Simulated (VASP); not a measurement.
# From one sheet to two: 2H-MoS2 monolayer, part 3 of 6

Aim: relax 2H-MoS2 monolayer, place its levels against the vacuum, then find how two sheets stack and bind.

VASP 6.6.1, plane waves and PAW; the level of theory is named at each step.

So far. Step 3 (A second relaxation): The start already met the threshold, so nothing moved. Step 4 (Vacuum level and density of states): The vacuum level lies 6.09 eV above the highest filled level at the upper face; both faces agree, as the slab has next to no dipole.

### 5. The slab in a field, field -0.1

Level of this step: optB86b-vdW, no spin polarisation; plane waves and PAW (Mo, S) (VASP).

A field across the slab, with the atoms held, gives the electronic response: the dipole changes linearly with the field, and the energy has a linear term from the slab's own dipole and a quadratic one from its polarisability.

File INCAR:

```
SYSTEM = MoS2
PREC = Normal
ENCUT = 350
EDIFF = 1E-06
NELM = 120
ISMEAR = 0
SIGMA = 0.03
LREAL = .FALSE.
ALGO = Fast
GGA = MK
AGGAC = 0
LUSE_VDW = .TRUE.
PARAM1 = 0.1234
PARAM2 = 1
LASPH = .TRUE.
NBANDS = 15
LORBIT = 11
LWAVE = .FALSE.
LCHARG = .FALSE.
KPAR = 4
IDIPOL = 3
LDIPOL = .TRUE.
DIPOL = 0.5 0.5 0.5
EFIELD = -0.1
```

File POSCAR:

```
MoS2
1.0
    3.1622533470      0.0000000000      0.0000000000
   -1.5811266735      2.7385917316      0.0000000000
    0.0000000000      0.0000000000     22.0000000000
Mo S
1 2
Direct
    0.3333333333      0.6666666667      0.5000000000
    0.6666666667      0.3333333333      0.4285638535
    0.6666666667      0.3333333333      0.5714361465
```

File KPOINTS:

```
Automatic mesh
0
Gamma
12 12 1
0 0 0
```

PAW data sets: Mo and S (PBE family, release 64).

Run with:

```sh
$ mpirun -np 4 vasp_std
```

What it wrote:

```text
[... set-up lines as in an earlier step ...]
 entering main loop
       N       E                     dE             d eps       ncg     rms          rms(c)
DAV:   1     0.116910787747E+03    0.11691E+03   -0.51637E+03   570   0.651E+02
DAV:   2    -0.577571916481E+01   -0.12269E+03   -0.11443E+03   885   0.161E+02
DAV:   3    -0.178711466565E+02   -0.12095E+02   -0.11970E+02   780   0.615E+01
DAV:   4    -0.181212450433E+02   -0.25010E+00   -0.24965E+00   755   0.104E+01
DAV:   5    -0.181275419040E+02   -0.62969E-02   -0.62960E-02   780   0.162E+00    0.249E+01
RMM:   6    -0.169436113956E+02    0.11839E+01   -0.43698E+00   624   0.112E+01    0.853E+00
RMM:   7    -0.167178150558E+02    0.22580E+00   -0.11403E+00   602   0.657E+00    0.711E+00
RMM:   8    -0.165922569752E+02    0.12556E+00   -0.66247E-01   644   0.478E+00    0.154E+00
RMM:   9    -0.165797960628E+02    0.12461E-01   -0.76743E-02   663   0.231E+00    0.517E-01
RMM:  10    -0.165797593271E+02    0.36736E-04   -0.15504E-02   696   0.784E-01    0.217E-01
RMM:  11    -0.165787782534E+02    0.98107E-03   -0.23675E-03   685   0.357E-01    0.903E-02
RMM:  12    -0.165784640687E+02    0.31418E-03   -0.10266E-03   738   0.179E-01    0.397E-02
RMM:  13    -0.165781082863E+02    0.35578E-03   -0.17622E-04   733   0.819E-02    0.214E-02
RMM:  14    -0.165778115993E+02    0.29669E-03   -0.10740E-04   701   0.588E-02    0.315E-02
RMM:  15    -0.165778174680E+02   -0.58687E-05   -0.26586E-05   733   0.241E-02    0.241E-02
RMM:  16    -0.165778205899E+02   -0.31219E-05   -0.86158E-06   607   0.187E-02    0.213E-02
RMM:  17    -0.165778966168E+02   -0.76027E-04   -0.44768E-05   767   0.342E-02    0.179E-02
RMM:  18    -0.165779449886E+02   -0.48372E-04   -0.82987E-06   644   0.141E-02    0.110E-02
RMM:  19    -0.165779640747E+02   -0.19086E-04   -0.25232E-06   565   0.705E-03    0.503E-03
RMM:  20    -0.165779720683E+02   -0.79936E-05   -0.68500E-07   507   0.405E-03    0.244E-03
RMM:  21    -0.165779789477E+02   -0.68794E-05   -0.50025E-07   491   0.349E-03    0.500E-04
RMM:  22    -0.165779798299E+02   -0.88215E-06   -0.62104E-08   256   0.135E-03
   1 F= -.16577980E+02 E0= -.16577980E+02  d E =-.425039E-22
```

Run time: 21 s. Hardware: 4 MPI ranks of AMD EPYC 9R45, shared host; peak memory 1.2 GiB; 80 s of CPU time.

OUTCAR, selected parts (step 5):

```text
   NELECT =      18.0000    total number of electrons

 dipolmoment           0.000000      0.000000     -0.024672 electrons x Angstroem

 E-fermi :  -2.7530

 k-point     1 :       0.0000    0.0000    0.0000
  band No.  band energies     occupation
    ...
      5      -5.4888      2.00000
      6      -4.7695      2.00000
      7      -4.3627      2.00000
      8      -4.3627      2.00000
      9      -3.0507      2.00000
     10      -0.0984      0.00000
     11      -0.0984      0.00000
     12       0.0990      0.00000
     13       0.0990      0.00000
     14       1.8386      0.00000
    ...

Total vdW correction in eV:      3.0602934

  Total        0.0017706      0.0017706     -0.0331705      0.0000000      0.0000000      0.0000000
  in kB        0.0148897      0.0148897     -0.2789431      0.0000000      0.0000000      0.0000000
  external PRESSURE =      -0.0830546 kB  Pullay stress =       0.0000000 kB

 POSITION                                       TOTAL-FORCE (eV/Angst)
 -----------------------------------------------------------------------------------
     -0.00000      1.82573     11.00000         0.000000     -0.000000     -0.007123
      1.58113      0.91286      9.42840        -0.000000      0.000000     -0.006920
      1.58113      0.91286     12.57160        -0.000000      0.000000      0.014043
 -----------------------------------------------------------------------------------
    total drift:                               -0.000003      0.000002     -0.000063

  FREE ENERGIE OF THE ION-ELECTRON SYSTEM (eV)
  ---------------------------------------------------
  free  energy   TOTEN  =       -16.5779798299 eV

  energy  without entropy=      -16.5779798299  energy(sigma->0) =      -16.57797983

Total vdW correction in eV:      3.0602955

 vacuum level on the upper side and lower side of the slab         3.275         1.715

[... 8 parts as in an earlier step ...]

[... 9 further parts left out ...]
```

This step gave:

```yaml
fermi_energy: -2.753 eV
dipole_moment: 0, 0, -0.02467 e·Å
```

VASP counts the dipole in electrons times Å, so a positive number points the physical dipole along −c. A positive EFIELD is likewise a physical field along −c.

Energy at zero smearing: -16.57798 eV.

### 6. The slab in a field, field 0.1

Changes to INCAR since step 5:

```diff
@@ -23,2 +23,2 @@
 DIPOL = 0.5 0.5 0.5
-EFIELD = -0.1
+EFIELD = 0.1
```

POSCAR is that of step 5.

KPOINTS is that of step 5.

Run with:

```sh
$ mpirun -np 4 vasp_std
```

What it wrote:

```text
[... set-up lines as in an earlier step ...]
 entering main loop
       N       E                     dE             d eps       ncg     rms          rms(c)
DAV:   1     0.116502070219E+03    0.11650E+03   -0.51684E+03   570   0.651E+02
DAV:   2    -0.581867063283E+01   -0.12232E+03   -0.11442E+03   857   0.161E+02
DAV:   3    -0.178830637431E+02   -0.12064E+02   -0.11915E+02   801   0.612E+01
DAV:   4    -0.181210910899E+02   -0.23803E+00   -0.23755E+00   691   0.104E+01
[...]
RMM:  20    -0.165779721902E+02   -0.68952E-05   -0.56200E-07   488   0.365E-03    0.172E-03
RMM:  21    -0.165779795578E+02   -0.73676E-05   -0.58306E-07   502   0.370E-03    0.799E-04
RMM:  22    -0.165779795734E+02   -0.15537E-07   -0.39773E-08   250   0.130E-03
   1 F= -.16577980E+02 E0= -.16577980E+02  d E =-.183747E-22
```

Wall time 21 s (4 MPI ranks); peak memory 1.2 GiB; 80 s of CPU time.

OUTCAR, selected parts (step 6):

```text
  Total        0.0017234      0.0017234     -0.0334721      0.0000000      0.0000000      0.0000000
  in kB        0.0144929      0.0144929     -0.2814798      0.0000000      0.0000000      0.0000000
  external PRESSURE =      -0.0841647 kB  Pullay stress =       0.0000000 kB

 POSITION                                       TOTAL-FORCE (eV/Angst)
 -----------------------------------------------------------------------------------
     -0.00000      1.82573     11.00000         0.000000     -0.000000      0.007149
      1.58113      0.91286      9.42840        -0.000000      0.000000     -0.014037
      1.58113      0.91286     12.57160        -0.000000      0.000000      0.006888
 -----------------------------------------------------------------------------------
    total drift:                               -0.000003      0.000002      0.000076

  FREE ENERGIE OF THE ION-ELECTRON SYSTEM (eV)
  ---------------------------------------------------
  free  energy   TOTEN  =       -16.5779795734 eV

  energy  without entropy=      -16.5779795734  energy(sigma->0) =      -16.57797957

[... 2 parts as in an earlier step ...]

[... 1 further part left out ...]
[key lines of the parts left out:]
E-fermi :  -2.7510
```

This step gave:

```yaml
fermi_energy: -2.751 eV
dipole_moment: 0, 0, 0.02467 e·Å
```

Energy at zero smearing: -16.57798 eV.

### 7. With spin-orbit coupling

This step: optB86b-vdW, spin-orbit coupling, no spin polarisation; plane waves and PAW (Mo, S) (VASP 6.6.1).

For heavy elements spin-orbit coupling shifts the highest filled levels.

Changes to INCAR since step 6:

```diff
@@ -15,4 +15,8 @@
 LASPH = .TRUE.
-NBANDS = 15
-LORBIT = 11
+LNONCOLLINEAR = .TRUE.
+MAGMOM = 0 0 0 0 0 0 0 0 0
+NBANDS = 30
+GGA_COMPAT = .FALSE.
+LSORBIT = .TRUE.
+LMAXMIX = 4
 LWAVE = .FALSE.
@@ -23,2 +27 @@
 DIPOL = 0.5 0.5 0.5
-EFIELD = 0.1
```

POSCAR is that of step 6.

KPOINTS is that of step 6.

File KPOINTS_OPT:

```
Line mode
14
Line-mode
Reciprocal
  0.00000000   0.00000000   0.00000000 GAMMA
  0.50000000   0.00000000   0.00000000 M

  0.50000000   0.00000000   0.00000000 M
  0.33333333   0.33333333   0.00000000 K

  0.33333333   0.33333333   0.00000000 K
  0.00000000   0.00000000   0.00000000 GAMMA
```

Run with:

```sh
$ mpirun -np 4 vasp_ncl
```

What it wrote:

```text
[... set-up lines as in an earlier step ...]
 entering main loop
       N       E                     dE             d eps       ncg     rms          rms(c)
DAV:   1     0.117866063522E+03    0.11787E+03   -0.49501E+03  1900   0.650E+02
DAV:   2    -0.338022113629E+01   -0.12125E+03   -0.11370E+03  2854   0.164E+02
DAV:   3    -0.177950981968E+02   -0.14415E+02   -0.14247E+02  2480   0.647E+01
DAV:   4    -0.181230326256E+02   -0.32793E+00   -0.32650E+00  2344   0.117E+01
DAV:   5    -0.181319079377E+02   -0.88753E-02   -0.88723E-02  2378   0.190E+00    0.252E+01
RMM:   6    -0.169566937663E+02    0.11752E+01   -0.43778E+00  1979   0.112E+01    0.859E+00
RMM:   7    -0.167320002671E+02    0.22469E+00   -0.11433E+00  1934   0.659E+00    0.722E+00
RMM:   8    -0.166058211615E+02    0.12618E+00   -0.65064E-01  2027   0.474E+00    0.150E+00
RMM:   9    -0.165967248468E+02    0.90963E-02   -0.76421E-02  2217   0.224E+00    0.439E-01
RMM:  10    -0.165952297408E+02    0.14951E-02   -0.13859E-02  2241   0.777E-01    0.279E-01
RMM:  11    -0.165938988902E+02    0.13309E-02   -0.26678E-03  2300   0.345E-01    0.143E-01
RMM:  12    -0.165934764621E+02    0.42243E-03   -0.86304E-04  2490   0.166E-01    0.519E-02
RMM:  13    -0.165925009985E+02    0.97546E-03   -0.25701E-04  2220   0.104E-01    0.410E-02
RMM:  14    -0.165923761081E+02    0.12489E-03   -0.13849E-04  2288   0.652E-02    0.297E-02
RMM:  15    -0.165923953720E+02   -0.19264E-04   -0.25872E-05  2294   0.349E-02    0.171E-02
RMM:  16    -0.165927175184E+02   -0.32215E-03   -0.24866E-04  2860   0.638E-02    0.280E-02
RMM:  17    -0.165927225373E+02   -0.50189E-05   -0.80017E-06  2220   0.197E-02    0.172E-02
RMM:  18    -0.165927258603E+02   -0.33230E-05   -0.21810E-06  2090   0.917E-03    0.780E-03
RMM:  19    -0.165927234465E+02    0.24138E-05   -0.56449E-06  2106   0.112E-02    0.271E-03
RMM:  20    -0.165927219206E+02    0.15259E-05   -0.41283E-06  2068   0.103E-02    0.155E-03
RMM:  21    -0.165927227626E+02   -0.84201E-06   -0.45036E-07  1431   0.637E-03
   1 F= -.16592723E+02 E0= -.16592723E+02  d E =-.400403E-11  mag=     0.0000    -0.0000    -0.0000
 Start KPOINTS_OPT (optional k-point list driver)
k-point batch [1-31\42]
       N       E                     dE             ncg
DAV:   1    -0.245975869319E+03   -0.13634E+05     1876
DAV:   2    -0.401737150884E+04   -0.37714E+04     2850
DAV:   3    -0.443127951575E+04   -0.41391E+03     2414
DAV:   4    -0.444093766441E+04   -0.96581E+01     2362
DAV:   5    -0.444115470395E+04   -0.21704E+00     2334
DAV:   6    -0.444116287581E+04   -0.81719E-02     2384
DAV:   7    -0.444116322371E+04   -0.34790E-03     2456
DAV:   8    -0.444116323918E+04   -0.15480E-04     2228
DAV:   9    -0.444116323987E+04   -0.68435E-06     1644
k-point batch [32-42\42]
       N       E                     dE             ncg
DAV:   1     0.113901377125E+05   -0.25415E+04      668
DAV:   2     0.102134627798E+05   -0.11767E+04     1008
DAV:   3     0.100578724341E+05   -0.15559E+03      880
DAV:   4     0.100537411360E+05   -0.41313E+01      828
DAV:   5     0.100536300437E+05   -0.11109E+00      772
DAV:   6     0.100536252815E+05   -0.47622E-02      840
DAV:   7     0.100536251308E+05   -0.15065E-03      834
DAV:   8     0.100536251233E+05   -0.75147E-05      794
DAV:   9     0.100536251230E+05   -0.35654E-06      584
```

It took 57 s on 4 MPI ranks; peak memory 2.1 GiB; 3.7 min of CPU time.

Parts of OUTCAR (step 7):

```text
   k-points           NKPTS =     31   k-points in BZ     NKDIM =     31   number of bands    NBANDS=     30

   NELECT =      18.0000    total number of electrons

 E-fermi :  -2.7504

 k-point     1 :       0.0000    0.0000    0.0000
  band No.  band energies     occupation
    ...
     14      -4.4061      1.00000
     15      -4.3201      1.00000
     16      -4.3201      1.00000
     17      -3.0452      1.00000
     18      -3.0452      1.00000
     19      -0.1408      0.00000
     20      -0.1408      0.00000
     21      -0.0623      0.00000
     22      -0.0623      0.00000
     23       0.1033      0.00000
    ...

Total vdW correction in eV:      3.0604149

  Total        0.0018553      0.0018553     -0.0290979      0.0000000      0.0000000     -0.0000000
  in kB        0.0156020      0.0156020     -0.2446949      0.0000000      0.0000000     -0.0000000
  external PRESSURE =      -0.0711637 kB  Pullay stress =       0.0000000 kB

 POSITION                                       TOTAL-FORCE (eV/Angst)
 -----------------------------------------------------------------------------------
     -0.00000      1.82573     11.00000        -0.000000      0.000000      0.000000
      1.58113      0.91286      9.42840         0.000000     -0.000000     -0.012544
      1.58113      0.91286     12.57160         0.000000     -0.000000      0.012544
 -----------------------------------------------------------------------------------
    total drift:                                0.000004     -0.000002      0.000000

  FREE ENERGIE OF THE ION-ELECTRON SYSTEM (eV)
  ---------------------------------------------------
  free  energy   TOTEN  =       -16.5927227626 eV

  energy  without entropy=      -16.5927227626  energy(sigma->0) =      -16.59272276

Total vdW correction in eV:      3.0604248

 vacuum level on the upper side and lower side of the slab         2.691         2.691

 Spin-Orbit-Coupling matrix elements
 Ion:    1  E_soc:     -0.0272750
 Ion:    2  E_soc:     -0.0022614
 Ion:    3  E_soc:     -0.0022614

[... 7 parts as in an earlier step ...]

[... 9 further parts left out ...]
```

Numbers from this step:

* electronic cycles: 21
* free energy (TOTEN): -16.59 eV
* Fermi energy: -2.750 eV
* least gap on mesh and path: 1.675 eV
* least direct gap on mesh and path: 1.675 eV
* dipole moment: 0, 0, 0 e·Å

On-site spin-orbit energy by atom:

| atom | on-site spin-orbit energy (eV) |
| --- | --- |
| Mo1 | -0.0273 |
| S2 | -0.0023 |
| S3 | -0.0023 |

The electronic bands at the labelled points (eV, zero at the valence-band top; v1 is the highest filled band, c1 the lowest empty one):

| point | v4 | v3 | v2 | v1 | c1 | c2 | c3 | c4 |
| --- | --- | --- | --- | --- | --- | --- | --- | --- |
| Γ | -1.45 | -1.45 | -0.17 | -0.17 | 2.73 | 2.73 | 2.81 | 2.81 |
| 0.54 of the way | -1.48 | -1.48 | -0.91 | -0.91 | 2.07 | 2.07 | 2.27 | 2.27 |
| M | -0.94 | -0.94 | -0.70 | -0.70 | 2.19 | 2.19 | 2.70 | 2.70 |
| 0.46 of the way | -1.97 | -1.97 | -0.44 | -0.33 | 2.11 | 2.16 | 2.86 | 3.00 |
| K | -2.27 | -2.24 | -0.15 | 0.00 | 1.68 | 1.68 | 2.91 | 2.95 |
| 0.46 of the way | -1.19 | -1.16 | -0.91 | -0.82 | 1.80 | 1.87 | 2.44 | 2.45 |
| Γ | -1.45 | -1.45 | -0.17 | -0.17 | 2.73 | 2.73 | 2.81 | 2.81 |

The path shows a direct gap of 1.68 eV (valence top at K, conduction bottom at K).

(Part 3 of 6 ends here.)

[Lines on the potential files, build, host, timing and source positions are cut from VASP's logs without a mark.]

[Logs are printed without paths, hosts, clocks, repeated set-up lines and the standing remarks that a program may print on its own settings, such as how far it seeks lower states.]

[Hosts, paths, dates, database ids (printed as entryN), source tags and the programs' standing remarks are cut or masked in the printed files.]

[Runs that stopped without an error message from VASP are left out.]

[In band tables of VASP the shares of atoms and orbitals are scaled to a sum of 1 inside the atoms' spheres.]
